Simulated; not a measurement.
Computed with an electronic-structure code, DFT PBE, scalar-relativistic, plane waves, PAW. Settings: cutoff 420 eV, Γ-centred meshes spaced at most about 0.3 Å⁻¹, and about 0.25 Å⁻¹ or finer for metals (2π included), Gaussian smearing. Spin is collinear.

These are static total energies at zero pressure.

Task: Which of these relaxed structures of Li2RuBr3 is the lowest in energy?
A. (parallel moments up to 1.4 μB) Space group R-3m (No. 166), trigonal, a = 7.586 Å, c = 9.824 Å. Li has 3 Br at 2.45 Å and 1 Ru at 2.73 Å; around Ru lie 2 Li at 2.73 Å and 6 Br at 2.73 Å; Br is surrounded by 2 Li at 2.45 Å and 2 Ru at 2.73 Å.
B. (parallel moments up to 2.5 μB) Space group P-3m1 (No. 164), trigonal, a = 3.815 Å, c = 9.977 Å. Li is surrounded by 6 Br at 2.72–2.74 Å; Ru is surrounded by 6 Br at 2.82 Å; around Br on a site of symmetry 3m lie 3 Li at 2.74 Å and 3 Ru at 2.82 Å; around Br on a site of symmetry -3m lie 6 Li at 2.72 Å.
C. (parallel moments up to 1.8 μB) Space group P-4m2 (No. 115), tetragonal, a = 3.711 Å, c = 10.853 Å. Li has 5 Br at 2.64–2.65 Å; around Ru lie 4 Br at 2.62 Å; around Br on a site of symmetry 2mm lie 5 Li at 2.64–2.65 Å; Br on a site of symmetry -4m2 has 4 Ru at 2.62 Å.
D. (parallel moments up to 0.5 μB) Space group P-4m2 (No. 115), tetragonal, a = 4.630 Å, c = 7.197 Å. Around Li lie 3 Br at 2.75–2.88 Å, 2 Ru at 3.14 Å and 4 Br at 3.55 Å; Ru has 4 Br at 2.43 Å and 4 Li at 3.14 Å; around Br on a site of symmetry 2mm lie 2 Ru at 2.43 Å, 1 Li at 2.88 Å and 4 Li at 3.55 Å; Br on a site of symmetry -4m2 has 4 Li at 2.75 Å.

Result: B. The next of these, C, lies 49 meV/atom higher. Counting Br atoms around Li and Ru (those within 1.25 times the shortest such distance or 1.15 times the sum of covalent radii): B has Li 6, Ru 6; C has Li 5, Ru 4; D has Li 3, Ru 4; A has Li 3, Ru 6. All come from invented guesses.

For metals, differences of a few meV/atom aren't resolved. No dispersion correction is applied, so the spacing and binding between layers, chains or molecules are poorly described (P-4m2 at 24.9 Å³/atom), and this can change margins and order among such cells. The magnetic state reached may not be the lowest. Cells relaxed within their symmetry can be saddle points. Some types were kept out of the candidates beforehand, so the set may lack a known form.
